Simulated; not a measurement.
An ordered 4-atom cell of Si3Ge on the diamond lattice (R3m) (r2SCAN geometry), in the program:

Space group R3m:H (No. 160). a = 3.885 Å, b = 3.885 Å, c = 19.023 Å, α = 90.00°, β = 90.00°, γ = 120.00°
```json
{"atom": "Si", "site": "3a", "symmetry": "3m", "x": "0.6667", "y": "0.3333", "z": "0.3320"}
{"atom": "Si", "site": "3a", "symmetry": "3m", "x": "0.3333", "y": "0.6667", "z": "0.1680"}
{"atom": "Si", "site": "3a", "symmetry": "3m", "x": "0.3333", "y": "0.6667", "z": "0.2917"}
{"atom": "Ge", "site": "3a", "symmetry": "3m", "x": "0.0000", "y": "0.0000", "z": "0.1250"}
```

G0W0@PBE with 454 empty bands, a screening cutoff of 180 eV and a 4×4×4 mesh (PAW, contour deformation) gives 1.079 eV over the mesh points, from a PBE gap of 0.581 eV; it sums over 467 bands with 487 plane waves in the screening and a wave cutoff of 420 eV. No extrapolation in bands, cutoff or mesh was made for G0W0. The cell comes from a prototype generator: it can be a known phase or a hypothetical one. Spin polarisation is off.

Task: Estimate the gap with starting point HSE06.

Result: 1.314 eV (+0.235 eV), from a Kohn-Sham gap of 1.176 eV.

Task: Estimate the gap with starting point r2SCAN.

Result: 1.196 eV (+0.117 eV), from a Kohn-Sham gap of 0.791 eV.

Task: Estimate the gap with frequency model Godby-Needs pole.

Result: 1.049 eV (-0.030 eV), from a Kohn-Sham gap of 0.581 eV.

Task: Estimate the gap with starting point PBE0.

Result: 1.459 eV (+0.380 eV), from a Kohn-Sham gap of 1.813 eV.

Spin-orbit coupling is left out.

The program warns that the k mesh is coarse for exact exchange in some of these runs, so their gaps aren't converged.

Run times: 5 timed runs behind this (inputs of 4 atoms) took 37 to 97 s of wall time each (median 47 s), on one NVIDIA H100 GPU, with 2 threads of AMD EPYC 7R13 (Zen 3). The hosts were shared, and the program was a development build.
